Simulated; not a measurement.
**HoS: single point with LDA+U**

The system is HoS.

```
Ho S
1.0
     0.00000    3.00576    3.00576
     3.00576    0.00000    3.00576
     3.00576    3.00576    0.00000
Ho S
1 1
Cartesian
  0.0000 0.0000 0.0000
  1.5029 1.5029 1.5029
```

The cell comes from a database or a generator and needn't be the stable form of this composition.

| Property | Result |
| --- | --- |
| Program | unnamed code |
| Task | single point |
| Functional | LDA |
| Potentials or basis | built-in PAW |
| Cutoff | 420 eV (not typed: the program's choice for these potentials) |
| k mesh | 6 × 6 × 6 |
| Occupations | gaussian, width 0.05 eV |
| Spin | non-collinear spin, random start |
| Starting moments | [[-0.733, -1.534, 0.32], [-0.0, 0.0, 0.0]] μB |
| Hubbard terms | Ho f U = 8 eV |

```json
{
 "Pressure": "5.9 GPa",
 "Band gap on the k mesh": "1.71 eV, indirect (least direct gap 1.74 eV)",
 "Net moment": "3.00 μB per cell",
 "Absolute moment": "3.07 μB per cell"
}
```

Levels at points of the mesh, in eV from the valence-band top:
| k point | band 25 | band 26 | band 27 | band 28 | band 29 | band 30 |
| --- | --- | --- | --- | --- | --- | --- |
| (0.00, 0.00, 0.00) | -0.23 | -0.23 | -0.23 | 1.90 | 2.14 | 4.27 |
| (0.00, 0.00, -0.50) | -0.24 | -0.24 | -0.17 | 3.88 | 4.04 | 4.61 |
| (0.00, -0.50, 0.00) | -0.24 | -0.24 | -0.17 | 3.88 | 4.04 | 4.61 |
| (0.00, -0.50, -0.50) | -0.32 | -0.14 | -0.13 | 1.71 | 1.82 | 3.65 |
| (-0.50, 0.00, 0.00) | -0.24 | -0.24 | -0.17 | 3.88 | 4.04 | 4.61 |
| (-0.50, 0.00, -0.50) | -0.32 | -0.14 | -0.13 | 1.71 | 1.82 | 3.65 |
| (-0.50, -0.50, 0.00) | -0.32 | -0.14 | -0.13 | 1.71 | 1.82 | 3.65 |
| (-0.50, -0.50, -0.50) | -0.24 | -0.24 | -0.17 | 3.88 | 4.04 | 4.61 |

Moments on the atoms (μB; x, y, z):
```
Ho  -1.24 -2.58  0.54
S    0.00  0.00  0.00
```

Wall time 110 s on 2 threads of Arm Neoverse V2 (shared host), peak memory 0.85 GiB.

Caveat: the magnetic or orbital state may not be the lowest; spin-orbit coupling is left out, which moves the levels of the heavy elements; the PAW data sets come from PBE, with cores solved anew for the run's functional, which leaves a small shift of forces and pressure. A k mesh can miss the band edges.
